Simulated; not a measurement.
This trial cell of Zn₂Sn₅N was written down by chemical analogy (P-3m1, No. 164). Its size is a guess.

Space group P-3m1 (No. 164). a = 3.300 Å, b = 3.300 Å, c = 18.150 Å, α = 90.00°, β = 90.00°, γ = 120.00°
| atom | site | symmetry | x | y | z |
| --- | --- | --- | --- | --- | --- |
| Zn | 2d | 3m. | 0.3333 | 0.6667 | 0.0550 |
| Sn | 2d | 3m. | 0.6667 | 0.3333 | 0.6480 |
| Sn | 1b | -3m. | 0.0000 | 0.0000 | 0.5000 |
| Sn | 2d | 3m. | 0.6667 | 0.3333 | 0.2040 |
| N | 1a | -3m. | 0.0000 | 0.0000 | 0.0000 |

Theory: DFT PBE, scalar-relativistic, plane waves, PAW. Cutoff 420 eV, Gaussian smearing, Γ-centred meshes. Cell and atoms relax first on a coarse mesh, the cell is then made exact in the group found at 0.06 to 0.08 Å, and last on a converged mesh; the steps can't lower the symmetry of their start. No spin polarisation.

A guess keeps its type if space group and coordination stay and the shape of the cell changes little (axis ratios within about 15 %, angles within 6°); the volume may change.

**Question.** Will the relaxed cell still be of the starting type?

**Answer.** It keeps its type. The symmetry stays P-3m1 (No. 164). The volume per atom grows by 1.8 %, from 21.4 to 21.8 Å³. The shortest distance goes from 2.15 Å (Zn–N) to 2.17 Å (Zn–N). The ratio c/a of the conventional cell changes by a factor of 1.00. Counting neighbours within 15 % of an atom's shortest distance, the start has N 6, Sn 12, Zn 3 and the end N 6, Sn 12, Zn 3.

Energies over the elements count from the elements' standard structures at the same level (N₂ as a molecule), with no fitted energy shifts. The references include grey tin.

**Question.** At what energy does it end?

**Answer.** +0.17 eV/atom. A positive value: parting into the elements would lower its energy.

The last run used a 12×12×2 mesh (in the run's order of axes) for its 8-atom cell and Gaussian smearing of 0.10 eV. A structure relaxed within its symmetry needn't be a true minimum. Another cell of the same search, in Pm, lies 45 meV/atom lower, so this cell isn't the stable form at this level.

Time and hardware: 3 of the runs behind this (PBE cell relaxation; inputs of 8 atoms) took 18 s to 9.7 min of wall time each, on one thread of Intel Xeon 6975P-C (Granite Rapids). Launch command: `dft run input.yaml --threads 1 --pin off --max-ram 2560MiB --backend cpu --events-out ev --progress --plain --runs-dir out`. The hosts were shared with other jobs. The program was a development build.
